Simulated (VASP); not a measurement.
ZnCdS2:

```
Zn Cd S
1.0
     1.98500    1.14604    6.49000
    -1.98500    1.14604    6.49000
     0.00000   -2.29208    6.49000
Zn Cd S
1 1 2
Direct
  0.00000 0.00000 0.00000
  0.50000 0.50000 0.50000
  0.87800 0.87800 0.87800
  0.37200 0.37200 0.37200
```

The cell was built by a generator and needn't be a form met in nature.

| Quantity | Value |
| --- | --- |
| Program | VASP 6.6.1 |
| Task | relaxation of cell and atoms |
| Functional | PBE |
| Potentials or basis | VASP PAW PBE potentials, release 64 (Zn, Cd, S) |
| Cutoff | 520 eV |
| k mesh | 5 × 5 × 5 |
| Occupations | gaussian, width 0.15 eV |
| Spin | no spin polarisation |

At the start: pressure 3.4 GPa; volume 22.15 Å³/atom.

Task: Where does the relaxation end?

Result: Over 10 steps the energy falls by 21.9 meV/atom and the volume is 23.09 Å³/atom (+4.3 %); space group R3m (No. 160, to 0.05 Å).

The path:
| step | energy change (eV) | largest force (eV/Å) | pressure (GPa) | volume (Å³) |
| --- | --- | --- | --- | --- |
| 1 | 0.0000 | 0.8462 | 3.39 | 88.58 |
| 2 | -0.0701 | 0.2716 | -1.28 | 94.74 |
| 3 | -0.0727 | 0.3681 | -0.37 | 93.64 |
| 4 | -0.0727 | 0.3439 | -0.89 | 93.87 |
| 5 | -0.0727 | 0.3662 | -0.64 | 93.75 |
| 6 | -0.0834 | 0.1628 | -0.40 | 93.11 |
| 7 | -0.0863 | 0.1067 | 0.19 | 92.47 |
| 8 | -0.0864 | 0.1002 | 0.03 | 92.59 |
| 9 | -0.0864 | 0.0999 | -0.04 | 92.56 |
| 10 | -0.0877 | 0.0675 | -0.05 | 92.37 |

Final structure:
```xyz
4
Lattice="2.0098 1.1604 6.6013 -2.0098 1.1604 6.6013 0.0000 -2.3208 6.6013" Properties=species:S:1:pos:R:3 pbc="T T T"
Zn    0.0000    0.0000    0.0023
Cd    0.0000    0.0000    9.8793
S     0.0000    0.0000   17.4629
S     0.0000    0.0000    7.3126
```

Time and hardware: the PBE cell relaxation behind this (4 atoms in its input) took 53 s (wall time) on 4 MPI ranks of AMD EPYC 9R14 (Zen 4). Launch command: `mpirun -np 4 vasp_std > vasp.out`. The host was shared with other jobs, which can slow a run.
